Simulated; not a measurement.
Level of theory: DFT PBE, scalar-relativistic, plane waves, PAW. Settings: cutoff 420 eV, Γ-centred meshes spaced at most about 0.3 Å⁻¹, and about 0.25 Å⁻¹ or finer for metals (2π included), Gaussian smearing. Collinear spin in cells that started with moments and kept them past the coarse steps, no spin elsewhere.

Temperature and zero-point effects are left out.

Two relaxed structures of ZrIn2S2:

A. (no spin)

```yaml
crystal:
  lattice:
    - [3.54778, 0.00000, 0.00000]
    - [-1.77389, 3.07247, 0.00000]
    - [0.00000, 0.00000, 11.20505]
  atoms:
    - { symbol: Zr, position: [0.00000, 0.00000, 0.00000] }
    - { symbol: In, position: [0.33333, 0.66667, 0.37632] }
    - { symbol: In, position: [0.66667, 0.33333, 0.62368] }
    - { symbol: S, position: [0.33333, 0.66667, 0.86030] }
    - { symbol: S, position: [0.66667, 0.33333, 0.13970] }
```

B. (site moments under 0.1 μB)

```yaml
crystal:
  lattice:
    - [3.63121, 0.00000, 0.00000]
    - [-1.81560, 3.14472, 0.00000]
    - [0.00000, 0.00000, 24.10792]
  atoms:
    - { symbol: Zr, position: [0.00000, 0.00000, 0.50000] }
    - { symbol: Zr, position: [0.00000, 0.00000, 0.00000] }
    - { symbol: In, position: [0.33333, 0.66667, 0.39770] }
    - { symbol: In, position: [0.66667, 0.33333, 0.89770] }
    - { symbol: In, position: [0.33333, 0.66667, 0.10230] }
    - { symbol: In, position: [0.66667, 0.33333, 0.60230] }
    - { symbol: S, position: [0.66667, 0.33333, 0.33988] }
    - { symbol: S, position: [0.33333, 0.66667, 0.83988] }
    - { symbol: S, position: [0.66667, 0.33333, 0.16012] }
    - { symbol: S, position: [0.33333, 0.66667, 0.66012] }
```

Question: Which form is favoured at zero pressure, and by what margin per atom?

Answer: A is lower, by 0.72 eV/atom. A has space group P-3m1 (No. 164), 24.4 Å³/atom and no gap on its mesh; B has space group P6_3/mmc (No. 194), 27.5 Å³/atom and no gap. Counting S atoms around In and Zr (those within 1.25 times the shortest such distance or 1.15 times the sum of covalent radii, 1.27 where that leaves under three; the shortest distance is added where it exceeds 1.18 times the sum of covalent radii), A has Zr 6, In 3 from 3.4 Å and B has Zr 6 from 4.4 Å, In 3. In A, around Zr lie 6 S at 2.58 Å; In is surrounded by 3 S at 3.35 Å and 9 In at 3.45–3.55 Å; around S lie 3 Zr at 2.58 Å and 3 In at 3.35 Å. In B, Zr is surrounded by 6 In at 3.24 Å and 6 Zr at 3.63 Å; around In lie 3 S at 2.52 Å and 3 Zr at 3.24 Å; S has 3 In at 2.52 Å. Both come from invented guesses.

Weakly bound directions are ill-defined at this level, which has no dispersion term (P6_3/mmc), and this can change margins and order among such cells. Cells relaxed within their symmetry can be saddle points.

Cost: of two of the runs behind this (PBE cell relaxation; inputs of 5 to 10 atoms), the shorter took 81 s of wall time and the longer 10 min, on one thread of Arm Neoverse V2. Launch command: `dft run input.yaml --threads 1 --pin off --max-ram 2560MiB --backend cpu --events-out ev --progress --plain --runs-dir out`. The hosts were shared, and the program was a development build.
